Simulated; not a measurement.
Level of theory: DFT PBE, scalar-relativistic, plane waves, PAW. All cells share a 420 eV cutoff and Γ-centred k meshes spaced at most about 0.3 Å⁻¹ (about 0.25 or finer for metals, 2π included). No spin polarisation.

Temperature and zero-point effects are left out.

Compare these two cells of Cu3O2, each relaxed at this level.

A.

```cif
data_structure
_symmetry_space_group_name_H-M 'I4/mmm'
_symmetry_Int_Tables_number 139
_cell_length_a 4.0670
_cell_length_b 4.0670
_cell_length_c 7.3395
_cell_angle_alpha 90.000
_cell_angle_beta 90.000
_cell_angle_gamma 90.000
_cell_volume 121.40
loop_
_atom_site_label
_atom_site_type_symbol
_atom_site_symmetry_multiplicity
_atom_site_Wyckoff_symbol
_atom_site_fract_x
_atom_site_fract_y
_atom_site_fract_z
_atom_site_occupancy
Cu1 Cu 4 d 0.50000 0.00000 0.25000 1
Cu2 Cu 2 a 0.00000 0.00000 0.00000 1
O1 O 4 c 0.50000 0.00000 0.00000 1
```

B.

```cif
data_structure
_symmetry_space_group_name_H-M 'R-3m:H'
_symmetry_Int_Tables_number 166
_cell_length_a 5.9260
_cell_length_b 5.9260
_cell_length_c 6.5874
_cell_angle_alpha 90.000
_cell_angle_beta 90.000
_cell_angle_gamma 120.000
_cell_volume 200.34
loop_
_atom_site_label
_atom_site_type_symbol
_atom_site_symmetry_multiplicity
_atom_site_Wyckoff_symbol
_atom_site_fract_x
_atom_site_fract_y
_atom_site_fract_z
_atom_site_occupancy
Cu1 Cu 9 d 0.33333 0.16667 0.16667 1
O1 O 6 c 0.00000 0.00000 0.26297 1
```

**Question.** Which is lower in energy, and by how much?

**Answer.** B is lower, by 85 meV/atom. A has space group I4/mmm (No. 139), 12.1 Å³/atom and no gap on its mesh; B has space group R-3m (No. 166), 13.4 Å³/atom and no gap. Counting O atoms around Cu (those within 1.25 times the shortest such distance or 1.15 times the sum of covalent radii; a slash parts the counts of unlike sites), A has Cu 2/4 and B has Cu 2. The lower one is the more open, so pressure narrows the difference. In A, Cu on a site of symmetry -4m2 has 2 O at 1.83 Å; Cu on a site of symmetry 4/mmm has 4 O at 2.03 Å; O is surrounded by 2 Cu at 1.83 Å and 2 Cu at 2.03 Å. In B, Cu has 2 O at 1.82 Å; O is surrounded by 3 Cu at 1.82 Å. Origin: A, reached from a Materials Project cell; B, invented.

In I4/mmm, R-3m an odd number of electrons in the primitive cell allows no gap without spin; a larger cell or a magnetic state could open one. A magnetic state wasn't ruled out in cells without spin, among them I4/mmm, R-3m. No Hubbard U is applied to the 3d shell of Cu. Cells relaxed within their symmetry can be saddle points.

The 85 meV/atom preference for B sets two ways of accommodating the same average copper valence against each other. A looks like a charge-ordered Cu(I)/Cu(II) oxide: the two-coordinate sites suit d¹⁰ Cu(I), the square-planar site suits d⁹ Cu(II), and the formal charges balance. In B every Cu is equivalent and linearly coordinated, so the holes are shared equally. That equivalence is fixed by the symmetry, and is no evidence against charge order.

B probably gains from having only short, strong Cu-O bonds, helped by d-s mixing on linear copper, whereas the 2.03 Å bonds in A are rather long for square-planar Cu(II) and suggest a stretched CuO₂ sheet. The order is still surprising, since mixed-valent copper oxides usually favour distinct linear and square-planar sites. Suppressing the local moment probably penalises A's Cu(II) site more than B's shared holes, so the margin may be overstated. Neither cell is shown to resist decomposition into Cu₂O and CuO.
